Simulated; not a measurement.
# How much does Pd in Cu(100), 2x2 scatter?, part 2 of 3

Aim: the resistance that Pd in Cu(100), 2x2 adds to the host.

unnamed code; plane-wave DFT, PBE, PAW files; ballistic transport by layer matching (Landauer), zero bias; PAW set soft_1 (the session's first sound run).

So far, resistivity per at.% scaled from this dense plane, with the factor 3/4 for isotropic scattering (µΩ cm): step 3 (resistance at ideal sites) 0.909.

## (4) Relaxing the neighbours

The neighbours of the defect are let go while the lead's layers stay on their sites, since a lead must repeat to 0.01 Å.

This step: plane-wave DFT, PBE, PAW files; relaxation with the lead's layers held; PAW set soft_1.

input.yaml

```yaml
crystal:
  lattice:
    - [5.1123254594, 0.0, 0.0]
    - [0.0, 5.1123254594, 0.0]
    - [0.0, 0.0, 25.30472]
  atoms:
    - { symbol: Cu, position: [0.0, 0.0, 0.0357142857] }
    - { symbol: Cu, position: [0.0, 0.5, 0.0357142857] }
    - { symbol: Cu, position: [0.5, 0.0, 0.0357142857] }
    - { symbol: Cu, position: [0.5, 0.5, 0.0357142857] }
    - { symbol: Cu, position: [0.25, 0.25, 0.1071428571] }
    - { symbol: Cu, position: [0.25, 0.75, 0.1071428571] }
    - { symbol: Cu, position: [0.75, 0.25, 0.1071428571] }
    - { symbol: Cu, position: [0.75, 0.75, 0.1071428571] }
    - { symbol: Cu, position: [0.0, 0.0, 0.1785714286] }
    - { symbol: Cu, position: [0.0, 0.5, 0.1785714286] }
    - { symbol: Cu, position: [0.5, 0.0, 0.1785714286] }
    - { symbol: Cu, position: [0.5, 0.5, 0.1785714286] }
    - { symbol: Cu, position: [0.25, 0.25, 0.25] }
    - { symbol: Cu, position: [0.25, 0.75, 0.25] }
    - { symbol: Cu, position: [0.75, 0.25, 0.25] }
    - { symbol: Cu, position: [0.75, 0.75, 0.25] }
    - { symbol: Cu, position: [0.0, 0.0, 0.3214285714] }
    - { symbol: Cu, position: [0.0, 0.5, 0.3214285714] }
    - { symbol: Cu, position: [0.5, 0.0, 0.3214285714] }
    - { symbol: Cu, position: [0.5, 0.5, 0.3214285714] }
    - { symbol: Cu, position: [0.25, 0.25, 0.3928571429] }
    - { symbol: Cu, position: [0.25, 0.75, 0.3928571429] }
    - { symbol: Cu, position: [0.75, 0.25, 0.3928571429] }
    - { symbol: Cu, position: [0.75, 0.75, 0.3928571429] }
    - { symbol: Cu, position: [0.0, 0.0, 0.4642857143] }
    - { symbol: Cu, position: [0.0, 0.5, 0.4642857143] }
    - { symbol: Cu, position: [0.5, 0.0, 0.4642857143] }
    - { symbol: Cu, position: [0.5, 0.5, 0.4642857143] }
    - { symbol: Pd, position: [0.25, 0.25, 0.5357142857] }
    - { symbol: Cu, position: [0.25, 0.75, 0.5357142857] }
    - { symbol: Cu, position: [0.75, 0.25, 0.5357142857] }
    - { symbol: Cu, position: [0.75, 0.75, 0.5357142857] }
    - { symbol: Cu, position: [0.0, 0.0, 0.6071428571] }
    - { symbol: Cu, position: [0.0, 0.5, 0.6071428571] }
    - { symbol: Cu, position: [0.5, 0.0, 0.6071428571] }
    - { symbol: Cu, position: [0.5, 0.5, 0.6071428571] }
    - { symbol: Cu, position: [0.25, 0.25, 0.6785714286] }
    - { symbol: Cu, position: [0.25, 0.75, 0.6785714286] }
    - { symbol: Cu, position: [0.75, 0.25, 0.6785714286] }
    - { symbol: Cu, position: [0.75, 0.75, 0.6785714286] }
    - { symbol: Cu, position: [0.0, 0.0, 0.75] }
    - { symbol: Cu, position: [0.0, 0.5, 0.75] }
    - { symbol: Cu, position: [0.5, 0.0, 0.75] }
    - { symbol: Cu, position: [0.5, 0.5, 0.75] }
    - { symbol: Cu, position: [0.25, 0.25, 0.8214285714] }
    - { symbol: Cu, position: [0.25, 0.75, 0.8214285714] }
    - { symbol: Cu, position: [0.75, 0.25, 0.8214285714] }
    - { symbol: Cu, position: [0.75, 0.75, 0.8214285714] }
    - { symbol: Cu, position: [0.0, 0.0, 0.8928571429] }
    - { symbol: Cu, position: [0.0, 0.5, 0.8928571429] }
    - { symbol: Cu, position: [0.5, 0.0, 0.8928571429] }
    - { symbol: Cu, position: [0.5, 0.5, 0.8928571429] }
    - { symbol: Cu, position: [0.25, 0.25, 0.9642857143] }
    - { symbol: Cu, position: [0.25, 0.75, 0.9642857143] }
    - { symbol: Cu, position: [0.75, 0.25, 0.9642857143] }
    - { symbol: Cu, position: [0.75, 0.75, 0.9642857143] }
kpoints:
  mp_grid: { grid: [4, 4, 1] }
hamiltonian:
  xc: pbe
  pseudopotentials: { kind: paw, paw: { folder: soft_1 } }
scf:
  occupations: { method: fermi_dirac, width: 0.1 }
relax:
  f_tol: 0.03
  max_steps: 40
  constraints:
    - { sites: [0, 1, 2, 3, 4, 5, 6, 7, 8, 9, 10, 11, 12, 13, 14, 15, 40, 41, 42, 43, 44, 45, 46, 47, 48, 49, 50, 51, 52, 53, 54, 55] }
```

The run is started by

```console
$ dft run input.yaml --threads 4 --pin off --max-ram 15360MiB --backend cpu --events-out ev --progress --plain --runs-dir out
```

Numbers of over 12 decimals in the logs are rounded to 6 here.

The log of the run:

```text
Warning: crystal.symmetry: narrowed to the stabiliser of the relax constraints — unitary ops 16 → 8; lowered at sites 16, 17, 18, 19, 40, 41, 42, 43 (the operations that carried what is held of a site onto what its image site leaves free; the constrained walk keeps no symmetry that its constraints do not admit)
[...]
Crystal: 56 atoms, lattice volume = 661.361 Å³
Basis set: ecut = 420 eV, 12885 PW (Γ), exchange–correlation on 72×72×360 points (8 copies of the dense FFT grid, shifted against one another)
Bands: 638, of which v1, the nominal top of the filled ones, is band 532 counted from 1 (531 counted from 0)
Symmetry: 8 space group operations
k-points: 6 of 16
[...]
SCF iter   1: F=—  HF=-371434.801311 eV  |F-HF|=—  |Δ(HF+E_count)|=         —  Δρ=3.08e-1  dr2=2.78e3  ethr=3.10e-3  ⟨swp⟩=4.5  Hψ=11302  notcnv=0  defer=20
[...]
SCF iter  13: F=-371358.080200 eV  HF=-371358.080224 eV  |F-HF|=2.37e-5  |Δ(HF+E_count)|=   1.15e-5  Δρ=4.01e-5  dr2=1.83e-5  ethr=2.12e-9  ⟨swp⟩=2.0  Hψ=11987  notcnv=0
SCF 1 converged in 13 iterations: F = -371358.080200 eV  dr2 = 1.83e-5
[...]
relax step   1: F+E_penalty+E_count = -371358.08020037 eV  Δ(F+E_penalty+E_count) = +0.000e0 eV  max|allowed force component| = 2.976e-1 eV/Å  Δτ_max = 0.0000 Å  (13 SCF iters, dr2 threshold 2.25e-5 eV, accepted)
[...]
iter 1 solved again at ethr=2.87e-6 eV; its pass at ethr=3.10e-3 eV (dr2=3.05e-2 eV) is discarded
[...]
SCF iter   7: F=-371358.136171 eV  HF=-371358.136175 eV  |F-HF|=3.34e-6  |Δ(HF+E_count)|=   2.74e-7  Δρ=1.83e-5  dr2=2.92e-6  ethr=5.21e-10  ⟨swp⟩=2.0  Hψ=10334  notcnv=0
SCF 2 converged in 7 iterations: F = -371358.136171 eV  dr2 = 2.92e-6
[...]
relax step   2: F+E_penalty+E_count = -371358.13617129 eV  Δ(F+E_penalty+E_count) = -5.597e-2 eV  max|allowed force component| = 1.550e-1 eV/Å  Δτ_max = 0.0277 Å  (7 SCF iters, dr2 threshold 5.54e-6 eV, accepted)
SCF iter   1: F=—  HF=-371358.170121 eV  |F-HF|=—  |Δ(HF+E_count)|=         —  Δρ=3.02e-3  dr2=4.82e-2  ethr=3.48e-5  ⟨swp⟩=5.0  Hψ=8861  notcnv=0  defer=460
[...]
SCF iter   9: F=-371358.158022 eV  HF=-371358.158022 eV  |F-HF|=4.21e-7  |Δ(HF+E_count)|=   2.53e-7  Δρ=3.50e-6  dr2=4.54e-7  ethr=1.41e-10  ⟨swp⟩=2.0  Hψ=11928  notcnv=0
SCF 3 converged in 9 iterations: F = -371358.158022 eV  dr2 = 4.54e-7
[...]
relax step   3: F+E_penalty+E_count = -371358.15802192 eV  Δ(F+E_penalty+E_count) = -2.185e-2 eV  max|allowed force component| = 9.638e-3 eV/Å  Δτ_max = 0.0336 Å  (9 SCF iters, dr2 threshold 1.50e-6 eV, accepted)
[...]
SCF iter   6: F=-371358.158022 eV  HF=-371358.158022 eV  |F-HF|=5.82e-10  |Δ(HF+E_count)|=  2.91e-10  Δρ=2.49e-7  dr2=3.36e-10  ethr=1.00e-12  ⟨swp⟩=1.0  Hψ=7281  notcnv=0
SCF 4 converged in 6 iterations: F = -371358.158022 eV  dr2 = 3.36e-10
[...]
relax step   4: F+E_penalty+E_count = -371358.15802234 eV  Δ(F+E_penalty+E_count) = -4.217e-7 eV  max|allowed force component| = 9.612e-3 eV/Å  Δτ_max = 0.0000 Å  (6 SCF iters, accepted)
SCF converged after 6 iterations
Free energy (F): -371358.158022 eV
[...]
Internal energy: -371357.510592 eV  (E = F + TS)
E sigma→0 (E₀):  -371357.834307 eV
Entropy (-TS):   -0.647430 eV (-11.561 meV/atom)
Fermi energy:    16.580097 eV
[...]
--- Forces (eV/Å), atoms counted from 1 ---
  atom   1  Cu     0.00206385     0.00206385    -0.00015940
  atom   2  Cu     0.00206385    -0.00206385    -0.00015940
  atom   3  Cu    -0.00206385     0.00206385    -0.00015940
  atom   4  Cu    -0.00206385    -0.00206385    -0.00015940
  atom   5  Cu    -0.00000000     0.00000000     0.00380156
  atom   6  Cu    -0.00000000     0.00000000    -0.00364850
  atom   7  Cu     0.00000000     0.00000000    -0.00364850
  atom   8  Cu     0.00000000     0.00000000    -0.00040230
  atom   9  Cu     0.00071528     0.00071528    -0.00355682
  atom  10  Cu     0.00071528    -0.00071528    -0.00355682
  atom  11  Cu    -0.00071528     0.00071528    -0.00355682
  atom  12  Cu    -0.00071528    -0.00071528    -0.00355682
  atom  13  Cu     0.00000000     0.00000000    -0.08028422
  atom  14  Cu     0.00000000     0.00000000    -0.08699951
  atom  15  Cu    -0.00000000     0.00000000    -0.08699951
  atom  16  Cu     0.00000000     0.00000000    -0.06492570
  atom  17  Cu     0.00112385     0.00112385     0.00030023
  atom  18  Cu     0.00112385    -0.00112385     0.00030023
  atom  19  Cu    -0.00112385     0.00112385     0.00030023
  atom  20  Cu    -0.00112385    -0.00112385     0.00030023
  atom  21  Cu     0.00000000     0.00000000     0.00144978
  atom  22  Cu    -0.00000000     0.00000000     0.00275195
  atom  23  Cu    -0.00000000     0.00000000     0.00275195
  atom  24  Cu    -0.00000000     0.00000000     0.00216773
  atom  25  Cu     0.00047407     0.00047407     0.00961157
  atom  26  Cu     0.00047407    -0.00047407     0.00961157
  atom  27  Cu    -0.00047407     0.00047407     0.00961157
  atom  28  Cu    -0.00047407    -0.00047407     0.00961157
  atom  29  Pd     0.00000000     0.00000000    -0.00076091
  atom  30  Cu     0.00000000     0.00000000    -0.00052420
  atom  31  Cu     0.00000000     0.00000000    -0.00052420
  atom  32  Cu     0.00000000     0.00000000    -0.00019222
  atom  33  Cu     0.00071179     0.00071179    -0.00960371
  atom  34  Cu     0.00071179    -0.00071179    -0.00960371
  atom  35  Cu    -0.00071179     0.00071179    -0.00960371
  atom  36  Cu    -0.00071179    -0.00071179    -0.00960371
  atom  37  Cu    -0.00000000     0.00000000    -0.00086602
  atom  38  Cu    -0.00000000     0.00000000    -0.00290805
  atom  39  Cu    -0.00000000     0.00000000    -0.00290805
  atom  40  Cu     0.00000000     0.00000000    -0.00305283
[...]
atom  45  Cu    -0.00000000     0.00000000    -0.00359894
  atom  46  Cu     0.00000000     0.00000000     0.00951054
  atom  47  Cu    -0.00000000     0.00000000     0.00951054
  atom  48  Cu    -0.00000000     0.00000000    -0.00678220
  atom  49  Cu     0.00074552     0.00074552     0.00009062
  atom  50  Cu     0.00074552    -0.00074552     0.00009062
  atom  51  Cu    -0.00074552     0.00074552     0.00009062
  atom  52  Cu    -0.00074552    -0.00074552     0.00009062
  atom  53  Cu    -0.00000000     0.00000000    -0.00368831
  atom  54  Cu    -0.00000000     0.00000000     0.00382097
  atom  55  Cu    -0.00000000     0.00000000     0.00382097
  atom  56  Cu    -0.00000000     0.00000000     0.00043162
  max |Σ_I F_I| component: 9.56e-6 eV/Å
--- Relaxed structure (4 steps of the walk, 4 accepted, 0 SCFs on fresh bases) ---
  F+E_penalty+E_count = -371358.15802234 eV   max|allowed force component| = 9.612e-3 eV/Å
  atoms:
    - { symbol: Cu, position: [0.0, 0.0, 0.035714] }
    - { symbol: Cu, position: [0.0, 0.500000, 0.035714] }
    - { symbol: Cu, position: [0.500000, 0.0, 0.035714] }
    - { symbol: Cu, position: [0.500000, 0.500000, 0.035714] }
    - { symbol: Cu, position: [0.250000, 0.250000, 0.107143] }
    - { symbol: Cu, position: [0.250000, 0.750000, 0.107143] }
    - { symbol: Cu, position: [0.750000, 0.250000, 0.107143] }
    - { symbol: Cu, position: [0.750000, 0.750000, 0.107143] }
    - { symbol: Cu, position: [0.0, 0.0, 0.178571] }
    - { symbol: Cu, position: [0.0, 0.500000, 0.178571] }
    - { symbol: Cu, position: [0.500000, 0.0, 0.178571] }
    - { symbol: Cu, position: [0.500000, 0.500000, 0.178571] }
    - { symbol: Cu, position: [0.250000, 0.250000, 0.250000] }
    - { symbol: Cu, position: [0.250000, 0.750000, 0.250000] }
    - { symbol: Cu, position: [0.750000, 0.250000, 0.250000] }
    - { symbol: Cu, position: [0.750000, 0.750000, 0.250000] }
    - { symbol: Cu, position: [0.000200565, 0.000200565, 0.320614] }
    - { symbol: Cu, position: [0.000200565, 0.499799, 0.320614] }
    - { symbol: Cu, position: [0.499799, 0.000200565, 0.320614] }
    - { symbol: Cu, position: [0.499799, 0.499799, 0.320614] }
    - { symbol: Cu, position: [0.250000, 0.250000, 0.391799] }
    - { symbol: Cu, position: [0.250000, 0.750000, 0.391170] }
    - { symbol: Cu, position: [0.750000, 0.250000, 0.391170] }
    - { symbol: Cu, position: [0.750000, 0.750000, 0.391045] }
    - { symbol: Cu, position: [-0.00291796, -0.00291796, 0.462010] }
    - { symbol: Cu, position: [-0.00291796, 0.502918, 0.462010] }
    - { symbol: Cu, position: [0.502918, -0.00291796, 0.462010] }
    - { symbol: Cu, position: [0.502918, 0.502918, 0.462010] }
    - { symbol: Pd, position: [0.250000, 0.250000, 0.535331] }
    - { symbol: Cu, position: [0.250000, 0.750000, 0.535334] }
    - { symbol: Cu, position: [0.750000, 0.250000, 0.535334] }
    - { symbol: Cu, position: [0.750000, 0.750000, 0.535334] }
    - { symbol: Cu, position: [-0.00290171, -0.00290171, 0.608649] }
    - { symbol: Cu, position: [-0.00290171, 0.502902, 0.608649] }
    - { symbol: Cu, position: [0.502902, -0.00290171, 0.608649] }
    - { symbol: Cu, position: [0.502902, 0.502902, 0.608649] }
    - { symbol: Cu, position: [0.250000, 0.250000, 0.678888] }
    - { symbol: Cu, position: [0.250000, 0.750000, 0.679485] }
    - { symbol: Cu, position: [0.750000, 0.250000, 0.679485] }
    - { symbol: Cu, position: [0.750000, 0.750000, 0.679580] }
    - { symbol: Cu, position: [0.0, 0.0, 0.750000] }
[...]
- { symbol: Cu, position: [0.250000, 0.250000, 0.821429] }
    - { symbol: Cu, position: [0.250000, 0.750000, 0.821429] }
    - { symbol: Cu, position: [0.750000, 0.250000, 0.821429] }
    - { symbol: Cu, position: [0.750000, 0.750000, 0.821429] }
    - { symbol: Cu, position: [0.0, 0.0, 0.892857] }
    - { symbol: Cu, position: [0.0, 0.500000, 0.892857] }
    - { symbol: Cu, position: [0.500000, 0.0, 0.892857] }
    - { symbol: Cu, position: [0.500000, 0.500000, 0.892857] }
    - { symbol: Cu, position: [0.250000, 0.250000, 0.964286] }
    - { symbol: Cu, position: [0.250000, 0.750000, 0.964286] }
    - { symbol: Cu, position: [0.750000, 0.250000, 0.964286] }
    - { symbol: Cu, position: [0.750000, 0.750000, 0.964286] }
```

The job ended after 7 min (4 threads of Arm Neoverse V2, shared host; peak memory 6.7 GiB; 27 min of CPU time).

Relaxation path:

| step | energy less that of the first step (eV) | largest force component (eV/Å) |
| --- | --- | --- |
| 1 | 0.0000 | 0.2976 |
| 2 | -0.0560 | 0.1550 |
| 3 | -0.0778 | 0.0096 |
| 4 | -0.0778 | 0.0096 |

The atoms that moved most (Å):

| atom | dx | dy | dz | length |
| --- | --- | --- | --- | --- |
| Cu25 | -0.015 | -0.015 | -0.058 | 0.061 |
| Cu26 | -0.015 | 0.015 | -0.058 | 0.061 |
| Cu27 | 0.015 | -0.015 | -0.058 | 0.061 |
| Cu28 | 0.015 | 0.015 | -0.058 | 0.061 |
| Cu24 | 0.000 | 0.000 | -0.046 | 0.046 |
| Cu36 | 0.015 | 0.015 | 0.038 | 0.044 |
| Cu33 | -0.015 | -0.015 | 0.038 | 0.044 |
| Cu34 | -0.015 | 0.015 | 0.038 | 0.044 |

This step gave:

```yaml
free_energy: -371358.1580 eV
energy_at_zero_smearing: -371357.8343 eV
```

The largest force component on a free atom ends at 0.0096 eV/Å, under the tolerance of 0.03, after 4 steps.

(Continued in part 3 of 3.)

[Logs are printed without paths, hosts, clocks, repeated set-up lines and the standing remarks that a program may print on its own settings, such as how far it seeks lower states.]

[Hosts, paths, dates, database ids (printed as entryN), source tags and the programs' standing remarks are cut or masked in the printed files.]
